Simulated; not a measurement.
# NiS: the cost of one run

Computed with an electronic-structure code (reference: DFT PBE, plane waves, PAW, scalar-relativistic, collinear spin, unless a step's input says otherwise).

### Step 1. The system as given

The structure is triclinic, space group P1 (No. 1). The conventional cell has a = 3.483 Å, b = 3.490 Å, c = 5.075 Å, α = 89.74°, β = 89.56°, γ = 60.32°. Ni (site symmetry 1) is surrounded by 6 S at 2.23 to 2.44 Å and 2 Ni at 2.53 to 2.55 Å. Ni (site symmetry 1) has 6 S at 2.32 to 2.51 Å and 2 Ni at 2.53 to 2.55 Å as nearest neighbours. Around S (site symmetry 1) lie 6 Ni at 2.23 to 2.51 Å. S (site symmetry 1) is surrounded by 6 Ni at 2.31 to 2.45 Å.

Coordinates:

```cif
data_structure
_symmetry_space_group_name_H-M 'P1'
_symmetry_Int_Tables_number 1
_cell_length_a 3.4831
_cell_length_b 3.4897
_cell_length_c 5.0754
_cell_angle_alpha 89.738
_cell_angle_beta 89.562
_cell_angle_gamma 60.322
_cell_volume 53.60
loop_
_atom_site_label
_atom_site_type_symbol
_atom_site_symmetry_multiplicity
_atom_site_Wyckoff_symbol
_atom_site_fract_x
_atom_site_fract_y
_atom_site_fract_z
_atom_site_occupancy
Ni1 Ni 1 a 0.01998 0.98376 0.99977 1
Ni2 Ni 1 a 0.98999 0.99017 0.49809 1
S1 S 1 a 0.32493 0.35599 0.22843 1
S2 S 1 a 0.66407 0.67569 0.75358 1
```

### Step 2. Reference

File input.yaml:

```yaml
crystal:
  lattice:
    - [1.734701, 3.027996, -0.00797]
    - [-1.748367, 3.035887, 0.005328]
    - [-0.019464, -0.002233, 5.075322]
  atoms:
    - { symbol: Ni, position: [0.996261, 0.01998, 0.999772] }
    - { symbol: Ni, position: [0.01984, 0.989987, 0.498091] }
    - { symbol: S, position: [0.319082, 0.324928, 0.228434] }
    - { symbol: S, position: [0.66024, 0.664066, 0.753585] }
kpoints:
  mp_grid: { grid: [6, 6, 4], shift: [0.5, 0.5, 0.5] }
magnetization:
  spin_polarized: true
scf:
  occupations: { method: fermi_dirac }
hamiltonian:
  pseudopotentials: { kind: paw }
  xc: pbe
basis:
  ecutwfc: 420
output:
  forces: true
  stress: true
  eigenvalues: true
```

Launch:

```console
> dft run input.yaml --threads 1 --pin off --max-ram 2560MiB --backend cpu --events-out ev --progress --plain --runs-dir out
```

What time and memory should one allow on 1 thread of AMD EPYC 9R45 (Zen 5), shared host?

About 21 s, with a peak of 0.48 GiB.
